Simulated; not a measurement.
**CaHCl, relaxation**

input.yaml:

```yaml
crystal:
  lattice:
    - [3.740129, 0.0, 0.0]
    - [0.0, 3.740129, 0.0]
    - [0.0, 0.0, 7.669299]
  atoms:
    - { symbol: Ca, position: [0.0, 0.5, 0.14] }
    - { symbol: Ca, position: [0.5, 0.0, 0.86] }
    - { symbol: H, position: [0.0, 0.0, 0.0] }
    - { symbol: H, position: [0.5, 0.5, 0.0] }
    - { symbol: Cl, position: [0.0, 0.5, 0.67] }
    - { symbol: Cl, position: [0.5, 0.0, 0.33] }
  symmetry: { tolerance: 0.0003 }
kpoints:
  mp_grid: { grid: [8, 8, 4], shift: [0, 0, 0] }
magnetization:
  spin_polarized: false
scf:
  occupations: { method: cold, width: 0.0411 }
  lower_state_search: "off"
hamiltonian:
  pseudopotentials: { kind: paw }
  xc: pbe
basis:
  ecutwfc: 420
  fft_grid_basis: typed
relax:
  max_steps: 60
  cell: { p_target: 0.0 }
output:
  forces: true
  stress: true
  eigenvalues: true
  bader: true
  populations: true
  elf: true
  write_potential: true
  volumetric_format: npy
  dos:
    e_range: [-12, 8]
    de: 0.05
    projected: { site_lists: { Ca: [Ca], Cl: [Cl], H: [H] } }
  write_density: true
checkpoint:
  read: saved_state
```

Run with:

```bash
dft run input.yaml --threads 2 --pin off --max-ram 2560MiB --backend cpu --events-out ev --progress --plain --runs-dir out
```

Origin of the cell: a known structure type with other elements, at an estimated volume, so it need not be a known compound.

The saved state is a converged single point of the same cell.

Steps («new basis» is an SCF on plane waves selected anew at the same cell):

```csv
step,ΔF (meV/atom),max force component (eV/Å),P (GPa),volume (Å³),SCF iterations,step was
1,0.0,2.074,1.87,107.28,4,accepted
2,-91.4,0.330,-0.17,109.65,7,accepted
3,-94.5,0.053,-0.02,107.67,6,accepted
4,-94.8,0.000,-0.05,108.45,6,accepted
5,-94.8,0.001,-0.02,108.35,5,accepted
6,-94.8,0.001,-0.02,108.35,5,new basis
```

Step 1, with forces in eV/Å:

```xyz
6
Lattice="3.740 0.000 0.000 0.000 3.740 0.000 0.000 0.000 7.669" Properties=species:S:1:pos:R:3:forces:R:3 pbc="T T T" step=1
Ca    0.000    1.870    1.074    0.000    0.000    2.074
Ca    1.870    0.000    6.596    0.000    0.000   -2.074
H     0.000    0.000    0.000    0.000    0.000    0.000
H     1.870    1.870    0.000    0.000    0.000    0.000
Cl    0.000    1.870    5.138    0.000    0.000    0.888
Cl    1.870    0.000    2.531    0.000    0.000   -0.888
```

Step 2, with forces in eV/Å:

```xyz
6
Lattice="3.774 0.000 0.000 0.000 3.774 0.000 0.000 0.000 7.701" Properties=species:S:1:pos:R:3:forces:R:3 pbc="T T T" step=2
Ca    0.000    1.887    1.276    0.000    0.000    0.330
Ca    1.887    0.000    6.425    0.000    0.000   -0.330
H     0.000    0.000    0.000    0.000    0.000    0.000
H     1.887    1.887    0.000    0.000    0.000    0.000
Cl    0.000    1.887    5.231    0.000    0.000    0.081
Cl    1.887    0.000    2.470    0.000    0.000   -0.081
```

Step 3, with forces in eV/Å:

```xyz
6
Lattice="3.737 0.000 0.000 0.000 3.737 0.000 0.000 0.000 7.710" Properties=species:S:1:pos:R:3:forces:R:3 pbc="T T T" step=3
Ca    0.000    1.868    1.351    0.000    0.000   -0.053
Ca    1.868    0.000    6.359    0.000    0.000    0.053
H     0.000    0.000    0.000    0.000    0.000    0.000
H     1.868    1.868    0.000    0.000    0.000    0.000
Cl    0.000    1.868    5.187    0.000    0.000    0.035
Cl    1.868    0.000    2.523    0.000    0.000   -0.035
```

Step 6, with forces in eV/Å:

```xyz
6
Lattice="3.745 0.000 0.000 0.000 3.745 0.000 0.000 0.000 7.724" Properties=species:S:1:pos:R:3:forces:R:3 pbc="T T T" step=6
Ca    0.000    1.873    1.335    0.000    0.000   -0.001
Ca    1.873    0.000    6.389    0.000    0.000    0.001
H     0.000    0.000    0.000    0.000    0.000    0.000
H     1.873    1.873    0.000    0.000    0.000    0.000
Cl    0.000    1.873    5.223    0.000    0.000    0.001
Cl    1.873    0.000    2.501    0.000    0.000   -0.001
```

```yaml
Free_energy_lowered_by: 94.8 meV/atom
Volume_change: 0.99 %
Final_pressure: -0.02 GPa
Relaxation_steps_listed: 6
```

Caveats: the relaxation held the start's symmetry, so the end may be a saddle point.

It ran for 60 s on 2 threads of Arm Neoverse N1, with other jobs on the host, peak memory 0.42 GiB, from a saved density.
